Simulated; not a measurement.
**27Al NMR of the central transition in AlH₃ at a changed volume**

Cell: an entry of the Crystallography Open Database (COD), relaxed with PBE at fixed cell and then changed (volume scaled by 1.03, ions relaxed).

```cif
data_AlH3
_symmetry_space_group_name_H-M 'Pnnm'
_symmetry_Int_Tables_number 58
_cell_length_a 5.4339
_cell_length_b 7.4284
_cell_length_c 5.8323
_cell_angle_alpha 90.000
_cell_angle_beta 90.000
_cell_angle_gamma 90.000
loop_
_atom_site_label
_atom_site_type_symbol
_atom_site_symmetry_multiplicity
_atom_site_Wyckoff_symbol
_atom_site_fract_x
_atom_site_fract_y
_atom_site_fract_z
Al1 Al 2 b 0.0000 0.0000 0.5000
Al3 Al 4 g 0.7890 0.0857 0.0000
H7 H 2 d 0.0000 0.5000 0.5000
H9 H 8 h 0.7994 0.0839 0.2974
H17 H 4 g 0.0993 0.1380 0.0000
H21 H 4 g 0.6757 0.3008 0.0000
```

One atom of each set is listed.

All values are calculated (DFT, PBE, plane waves and PAW, scalar-relativistic, 420 eV cutoff, Γ-centred 5×4×5 k-points, Fermi–Dirac smearing 0.02 eV), not measured.

27Al has I = 5/2 and Q = 146.6 mb (Pyykkö 2018); at 7.05 T its Larmor frequency is ν₀ = 78.3 MHz. Only the quadrupole interaction is simulated: positions count from each site's isotropic chemical shift, and J coupling is left out, as are shift anisotropy and dipolar coupling, which fast spinning averages.

The Al sites: Al1 (2 atoms; 6 H at 1.72–1.76 Å); Al3 (4 atoms; 6 H at 1.69–1.77 Å).

Fitted components of the simulated spectrum:

```csv
component,|C_Q| (MHz),η
A,2.80,0.70
B,3.73,0.27
```

(1) Which site most likely gives which component?

Answers

(1) By the calculation, A is Al3, B is Al1. Like point charges on the first shell alone (each adding as 1/d³) would give the same order.

The relaxation (3 steps) took 29 s of wall time (29 s of CPU time) and 0.61 GiB at its peak, on 1 thread of Intel Xeon Platinum 8488C (Sapphire Rapids) (x86_64; 4 cores open to the job, memory cap 3.0 GiB, no GPU), a shared host with a load of 0.4 a core.
